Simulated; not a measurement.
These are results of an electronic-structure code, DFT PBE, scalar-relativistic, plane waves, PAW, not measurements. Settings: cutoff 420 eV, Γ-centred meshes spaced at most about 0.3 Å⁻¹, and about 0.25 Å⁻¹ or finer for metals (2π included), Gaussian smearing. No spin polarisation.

Formation energies are uncorrected and refer to the elements' standard structures at the same level (O₂ as a molecule).

These are static total energies at zero pressure. Only the structures computed here compete, so a lower one can exist. These runs have no spin–orbit coupling, which can matter for Bi.

A search for Zn3BiO gave 6 distinct relaxed structures. Coordination counts Bi or Zn atoms around O (for each partner element, those within 1.25 times its shortest distance or 1.15 times the sum of covalent radii, where it is the nearest in units of that sum or under 1.3; the shortest distance is added where it exceeds 1.18 times the sum of covalent radii). Cells relaxed within their symmetry can be saddle points.

Q: What is the best candidate for Zn3BiO?

A: The one with the antiperovskite type, space group Pm-3m (No. 221), reached from: Mn3AgN type (Pm-3m). It has a = 4.424 Å, 17.3 Å³/atom, no gap on the mesh. Zn is surrounded by 2 O at 2.21 Å, 4 Bi at 3.13 Å and 8 Zn at 3.13 Å; Bi is surrounded by 12 Zn at 3.13 Å; around O lie 6 Zn at 2.21 Å. Its energy over the elements is −0.13 eV/atom. A negative formation energy is needed for stability but isn't enough: competing phases decide. An observed structure of this formula, if there is one, may be missing.

```
CELL_PARAMETERS angstrom
4.42403 0.00000 0.00000
0.00000 4.42403 0.00000
0.00000 0.00000 4.42403
ATOMIC_POSITIONS crystal
Zn 0.00000 0.50000 0.50000
Zn 0.50000 0.00000 0.50000
Zn 0.50000 0.50000 0.00000
Bi 0.00000 0.00000 0.00000
O 0.50000 0.50000 0.50000
```

Q: How much higher is the Pm-3m structure with 31.4 Å³/atom and coordination O 12 from 3.8 Å (reached from: KWO3 type (Pm-3m))?

A: 1.02 eV/atom. It has the antiperovskite type. It has no gap on its mesh.

Q: How much higher is the P4/mmm structure with 27.3 Å³/atom and coordination O 2 (reached from: random cell)?

A: 0.42 eV/atom. It has no gap on its mesh.
